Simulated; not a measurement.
Level of theory: DFT PBE, scalar-relativistic, plane waves, PAW. Settings: cutoff 420 eV, Γ-centred meshes spaced at most about 0.3 Å⁻¹, and about 0.25 Å⁻¹ or finer for metals (2π included), Gaussian smearing. No spin polarisation.

These are static total energies at zero pressure.

Two forms of Ge5Br were relaxed alike.

A.

```yaml
crystal:
  lattice:
    - [4.54296, 0.00000, 0.00000]
    - [-2.27148, 3.93432, 0.00000]
    - [0.00000, 0.00000, 7.85917]
  atoms:
    - { symbol: Ge, position: [0.66667, 0.33333, 0.80977] }
    - { symbol: Ge, position: [0.00000, 0.00000, 0.00000] }
    - { symbol: Ge, position: [0.66667, 0.33333, 0.19023] }
    - { symbol: Ge, position: [0.33333, 0.66667, 0.19023] }
    - { symbol: Ge, position: [0.33333, 0.66667, 0.80977] }
    - { symbol: Br, position: [0.00000, 0.00000, 0.50000] }
```

B.

```yaml
crystal:
  lattice:
    - [4.18778, 0.00000, 0.00000]
    - [-2.09389, 3.62672, 0.00000]
    - [0.00000, 0.00000, 9.87601]
  atoms:
    - { symbol: Ge, position: [0.66667, 0.33333, 0.77482] }
    - { symbol: Ge, position: [0.00000, 0.00000, 0.64753] }
    - { symbol: Ge, position: [0.66667, 0.33333, 0.50000] }
    - { symbol: Ge, position: [0.00000, 0.00000, 0.35247] }
    - { symbol: Ge, position: [0.66667, 0.33333, 0.22518] }
    - { symbol: Br, position: [0.00000, 0.00000, 0.00000] }
```

Problem. Which is lower in energy, and by how much?

Solution. B is lower, by 64 meV/atom. A has space group P6/mmm (No. 191), 23.4 Å³/atom and no gap on its mesh; B has space group P-6m2 (No. 187), 25.0 Å³/atom and no gap. Counting Ge atoms around Br (those within 1.25 times the shortest such distance or 1.15 times the sum of covalent radii; a plus sign parts nearer from farther groups; the shortest distance is added where it is long for a bond), A has Br 12+2 from 3.6 Å and B has Br 8 from 3.3 Å. A holds Ge–Ge nets (shortest 2.62 Å); in B the shortest Ge–Ge distance is 2.71 Å, near bonding range too. The lower one is the more open, so pressure narrows the difference. Even the lower one lies +0.19 eV/atom against the reference forms of the elements (uncorrected), so neither is stable at this level. In A, Ge on a site of symmetry 3m has 3 Ge at 2.62 Å, 4 Ge at 2.99–3.02 Å and 3 Br at 3.58 Å; Ge on a site of symmetry 6/mmm has 12 Ge at 3.02 Å and 2 Br at 3.93 Å; Br has 12 Ge at 3.58 Å and 2 Ge at 3.93 Å (long contacts). In B, around Ge on a site of symmetry 3m lie 4 Ge at 2.71–2.73 Å and 3 Br at 3.29 Å; Ge on a second site of symmetry 3m has 7 Ge at 2.73–2.91 Å and 1 Br at 3.48 Å; Br is surrounded by 8 Ge at 3.29–3.48 Å and 6 Br at 4.19 Å; 1 more site not described. Both come from invented guesses.

No dispersion correction is applied, so the spacing and binding between layers, chains or molecules are poorly described (P6/mmm), and this can change margins and order among such cells. Cells relaxed within their symmetry can be saddle points.
